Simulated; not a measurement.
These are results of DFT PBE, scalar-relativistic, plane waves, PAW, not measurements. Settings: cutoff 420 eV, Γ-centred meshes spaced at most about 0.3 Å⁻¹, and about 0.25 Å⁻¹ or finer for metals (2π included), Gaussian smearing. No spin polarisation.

All energies are static (0 K, no zero-point motion).

Compare these two cells of TaBi2O2, each relaxed at this level.

A.

```xyz
5
Lattice="3.3312 0.0000 0.0000 -1.6656 2.8849 0.0000 0.0000 0.0000 11.6332" Properties=species:S:1:pos:R:3 pbc="T T T"
Ta    0.0000    0.0000    0.0000
Bi    1.6656    0.9616    4.3611
Bi    0.0000    1.9233    7.2721
O     0.0000    1.9233    0.8173
O     1.6656    0.9616   10.8158
```

B.

```xyz
5
Lattice="1.6779 0.9687 10.8438 -1.6779 0.9687 10.8438 0.0000 -1.9375 10.8438" Properties=species:S:1:pos:R:3 pbc="T T T"
Ta    0.0000    0.0000    0.0000
Bi    0.0000    0.0000    6.8438
Bi    0.0000    0.0000   25.6876
O     0.0000    0.0000   11.6329
O     0.0000    0.0000   20.8985
```

Question: Which form is favoured at zero pressure, and by what margin per atom?

Answer: They are level within the accuracy (3 meV/atom apart, with B the lower in these runs). A has space group P-3m1 (No. 164), 22.4 Å³/atom and no gap on its mesh; B has space group R-3m (No. 166), 21.2 Å³/atom and no gap. Counting O atoms around Bi and Ta (those within 1.25 times the shortest such distance or 1.15 times the sum of covalent radii; the shortest distance is added where it is long for a bond), A has Ta 6, Bi 3 from 4.0 Å and B has Ta 6, Bi 3 from 3.8 Å. Both come from invented guesses. The lowest form computed isn't among them: it has space group C2 (No. 5), 23.7 Å³/atom and lies 152 meV/atom below the best shown.

The k mesh leaves some 4 meV/atom of noise in the energy of each metallic cell. Weakly bound directions are ill-defined at this level, which has no dispersion term (P-3m1, R-3m), and this can change margins and order among such cells. These runs have no spin–orbit coupling, which can matter for Bi and Ta. In P-3m1, R-3m an odd number of electrons in the primitive cell allows no gap without spin; a larger cell or a magnetic state could open one. A magnetic state wasn't ruled out in cells without spin, among them P-3m1, R-3m. Cells relaxed within their symmetry can be saddle points. Some structure types and database cells were kept out of the candidates from the start, so a known form may be missing.
